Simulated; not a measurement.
Computed with an electronic-structure code, DFT PBE, scalar-relativistic, plane waves, PAW, and for the lanthanide a 4f-in-core norm-conserving potential. All cells share a 770 eV cutoff and Γ-centred k meshes spaced at most about 0.3 Å⁻¹ (about 0.25 or finer for metals, 2π included). No spin polarisation.

Energies over the elements count from the elements' standard structures at the same level, with no fitted energy shifts.

These are static total energies at zero pressure. Only the structures computed here compete, so a lower one can exist. The reference form of C is held partly by dispersion forces, which this level lacks.

A search for Er3RuC gave 4 distinct relaxed structures. Coordination counts Er or Ru atoms around C (for each partner element, those within 1.25 times its shortest distance or 1.15 times the sum of covalent radii, where it is the nearest in units of that sum or under 1.3; the shortest distance is added where it is long for a bond). Cells relaxed within their symmetry can be saddle points.

Question: Which structure of Er3RuC came out lowest?

Answer: The one with the antiperovskite type, space group Pm-3m (No. 221), reached from: CsPbCl3 type (Pm-3m). It has a = 4.710 Å, 20.9 Å³/atom, no gap on the mesh. Er is surrounded by 2 C at 2.36 Å, 4 Ru at 3.33 Å and 8 Er at 3.33 Å; Ru has 12 Er at 3.33 Å; C is surrounded by 6 Er at 2.36 Å. Its energy over the elements is −0.08 eV/atom. A negative formation energy is needed for stability but isn't enough: competing phases decide. An observed structure of this formula, if there is one, may be missing.

```xyz
5
Lattice="4.7103 0.0000 0.0000 0.0000 4.7103 0.0000 0.0000 0.0000 4.7103" Properties=species:S:1:pos:R:3 pbc="T T T"
Er    0.0000    2.3551    2.3551
Er    2.3551    2.3551    0.0000
Er    2.3551    0.0000    2.3551
Ru    0.0000    0.0000    0.0000
C     2.3551    2.3551    2.3551
```

Question: How much higher is the P4/mmm structure with 24.9 Å³/atom and coordination C 6 (reached from: random cell)?

Answer: 0.48 eV/atom. It has no gap on its mesh.

Question: How much higher is the Pm-3m structure with 26.9 Å³/atom and coordination C 12 from 3.6 Å (reached from: CeBPd3 type (Pm-3m))?

Answer: 1.11 eV/atom. It has the antiperovskite type. It has no gap on its mesh.

Some types were kept out of the candidates beforehand, so the set may lack a known form.

The lanthanide is trivalent by construction, without f bands, f moments or other valences. The reference runs of the other elements, and any phases without the lanthanide, used 420 eV, which shifts energies against them by under 10 meV/atom. The lanthanide's reference is the lowest of its hcp, dhcp and fcc cells.
